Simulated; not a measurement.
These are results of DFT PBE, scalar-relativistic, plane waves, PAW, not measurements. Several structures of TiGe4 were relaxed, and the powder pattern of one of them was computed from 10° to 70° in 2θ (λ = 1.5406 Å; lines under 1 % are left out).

Cu Kα1 powder pattern (kinematic, no thermal factors).
2θ (°) (relative intensity): 11.53 (3), 23.18 (20), 24.94 (22), 27.55 (3), 34.30 (26), 35.08 (28), 35.56 (100), 37.50 (1), 42.88 (15), 43.52 (36), 47.38 (2), 50.81 (39), 51.17 (35), 54.27 (8), 56.88 (6), 57.74 (4), 60.62 (4), 63.06 (8), 63.55 (20), 69.38 (17)

Question: Which structure gives it?
A.

Space group I4/mmm (No. 139). a = 3.622 Å, b = 3.622 Å, c = 14.705 Å, α = 90.00°, β = 90.00°, γ = 90.00°
| atom | site | symmetry | x | y | z |
| --- | --- | --- | --- | --- | --- |
| Ti | 2a | 4/mmm | 0.0000 | 0.0000 | 0.0000 |
| Ge | 4e | 4mm | 0.5000 | 0.5000 | 0.0857 |
| Ge | 4d | -4m2 | 0.0000 | 0.5000 | 0.2500 |

B.

Space group P4/mmm (No. 123). a = 3.568 Å, b = 3.568 Å, c = 7.669 Å, α = 90.00°, β = 90.00°, γ = 90.00°
```json
{"atom": "Ti", "site": "1b", "symmetry": "4/mmm", "x": "0.0000", "y": "0.0000", "z": "0.5000"}
{"atom": "Ge", "site": "1a", "symmetry": "4/mmm", "x": "0.0000", "y": "0.0000", "z": "0.0000"}
{"atom": "Ge", "site": "2h", "symmetry": "4mm", "x": "0.5000", "y": "0.5000", "z": "0.3349"}
{"atom": "Ge", "site": "1c", "symmetry": "4/mmm", "x": "0.5000", "y": "0.5000", "z": "0.0000"}
```

C.

Space group Pm-3m (No. 221). a = 4.912 Å, b = 4.912 Å, c = 4.912 Å, α = 90.00°, β = 90.00°, γ = 90.00°
| atom | site | symmetry | x | y | z |
| --- | --- | --- | --- | --- | --- |
| Ti | 1a | m-3m | 0.0000 | 0.0000 | 0.0000 |
| Ge | 3d | 4/mm.m | 0.5000 | 0.0000 | 0.0000 |
| Ge | 1b | m-3m | 0.5000 | 0.5000 | 0.5000 |

D.

Space group P-43m (No. 215). a = 4.785 Å, b = 4.785 Å, c = 4.785 Å, α = 90.00°, β = 90.00°, γ = 90.00°
| atom | site | symmetry | x | y | z |
| --- | --- | --- | --- | --- | --- |
| Ti | 1a | -43m | 0.0000 | 0.0000 | 0.0000 |
| Ge | 4e | .3m | 0.3074 | 0.3074 | 0.3074 |

Answer: B. Its strongest line, at 2θ = 35.56°, has d = λ/(2 sin θ) = 2.523 Å and is the (1 1 0) reflection of the conventional P4/mmm cell with a = 3.568 Å, c = 7.669 Å. The others have their strongest lines at 37.1° (A); 31.5° (C); 32.4° (D).

The cells needn't be stable.
